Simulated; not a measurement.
BaZrO2: stable or not

The structure comes from a generated guess, relaxed at this level; another structure or a mixture of phases may lie lower.

The calculation used DFT PBE, scalar-relativistic, plane waves, PAW. Cutoff 420 eV, Γ-centred 12×12×12 mesh (4-atom cell), Gaussian smearing of 0.10 eV, no spin polarisation.

```cif
data_structure
_symmetry_space_group_name_H-M 'P 1'
_symmetry_Int_Tables_number 1
_cell_length_a 4.2547
_cell_length_b 4.2547
_cell_length_c 3.9480
_cell_angle_alpha 90.000
_cell_angle_beta 90.000
_cell_angle_gamma 90.000
_cell_volume 71.47
loop_
_atom_site_label
_atom_site_type_symbol
_atom_site_fract_x
_atom_site_fract_y
_atom_site_fract_z
_atom_site_occupancy
Ba1 Ba 0.50000 0.50000 0.50000 1
Zr1 Zr 0.00000 0.00000 0.00000 1
O1 O 0.50000 0.00000 0.00000 1
O2 O 0.00000 0.50000 0.00000 1
```

Formation energies are uncorrected and refer to the elements' standard structures at the same level (O₂ as a molecule).

Problem. These tests were run: energy against the elements; random kick, then relaxation without symmetry; phonons at Γ; elastic tensor. What do they show?

Solution.

```json
{"test": "energy against the elements", "result": "−2.66 eV/atom"}
{"test": "random kick, then relaxation without symmetry", "result": "returns"}
{"test": "phonons at Γ", "result": "lowest optical mode 133 cm⁻¹"}
{"test": "elastic tensor", "result": "least eigenvalue 56 GPa"}
```

It fails none of these tests. Other phases of the system weren't compared here, so this isn't yet thermodynamic stability. Phonons away from Γ weren't computed.

The kick test ran on a coarse mesh. The run for the phonons used a 12×12×12 k mesh and Fermi–Dirac smearing of 0.15 eV. The run for the elastic tensor used a 12×12×12 k mesh and Fermi–Dirac smearing of 0.15 eV.

Wall times, where recorded: PBE single point (2 runs, 4 atoms), 2.5 to 7.6 s each; PBE cell relaxation (2 runs, 4 atoms), 18 s to 1.7 min each; PBE elastic-constant run (4 atoms), 5.7 min; PBE phonon run, 8.4 min. They ran on one thread of Arm Neoverse V1. Launch command: `dft run input.yaml --threads 1 --pin off --max-ram 2560MiB --backend cpu --events-out ev --progress --plain --runs-dir out`. This isn't a like-for-like benchmark. The hosts were shared, and the program was a development build.
